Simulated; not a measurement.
The calculation used an electronic-structure code, DFT PBE, scalar-relativistic, plane waves, PAW. All cells share a 420 eV cutoff and Γ-centred k meshes spaced at most about 0.3 Å⁻¹ (about 0.25 or finer for metals, 2π included). No spin polarisation.

All energies are static (0 K, no zero-point motion).

Compare these two cells of BaSn4Au, each relaxed at this level.

A.

```cif
data_structure
_symmetry_space_group_name_H-M 'P6/mmm'
_symmetry_Int_Tables_number 191
_cell_length_a 5.3202
_cell_length_b 5.3202
_cell_length_c 7.1118
_cell_angle_alpha 90.000
_cell_angle_beta 90.000
_cell_angle_gamma 120.000
_cell_volume 174.33
loop_
_atom_site_label
_atom_site_type_symbol
_atom_site_symmetry_multiplicity
_atom_site_Wyckoff_symbol
_atom_site_fract_x
_atom_site_fract_y
_atom_site_fract_z
_atom_site_occupancy
Ba1 Ba 1 a 0.00000 0.00000 0.00000 1
Sn1 Sn 4 h 0.33333 0.66667 0.70358 1
Au1 Au 1 b 0.00000 0.00000 0.50000 1
```

B.

```cif
data_structure
_symmetry_space_group_name_H-M 'P6/mmm'
_symmetry_Int_Tables_number 191
_cell_length_a 5.2297
_cell_length_b 5.2297
_cell_length_c 12.0894
_cell_angle_alpha 90.000
_cell_angle_beta 90.000
_cell_angle_gamma 120.000
_cell_volume 286.35
loop_
_atom_site_label
_atom_site_type_symbol
_atom_site_symmetry_multiplicity
_atom_site_Wyckoff_symbol
_atom_site_fract_x
_atom_site_fract_y
_atom_site_fract_z
_atom_site_occupancy
Ba1 Ba 1 a 0.00000 0.00000 0.00000 1
Sn1 Sn 2 e 0.00000 0.00000 0.71985 1
Sn2 Sn 2 d 0.33333 0.66667 0.50000 1
Au1 Au 1 b 0.00000 0.00000 0.50000 1
```

Question: Which would you expect to be lower, and how large is the difference?

Answer: A is lower, by 0.67 eV/atom. A has space group P6/mmm (No. 191), 29.1 Å³/atom and no gap on its mesh; B has space group P6/mmm (No. 191), 47.7 Å³/atom and no gap. Counting all near atoms (those within 1.25 times the shortest distance at each site; a plus sign parts nearer from farther groups; a slash parts the counts of unlike sites), A has Ba 14, Sn 4+3, Au 14 and B has Ba 2, Sn 1/6, Au 2+6. The denser one is the lower, and pressure would at first widen the difference. Both come from invented guesses.

Spin–orbit coupling, which can matter for Au, is left out. Cells relaxed within their symmetry can be saddle points.
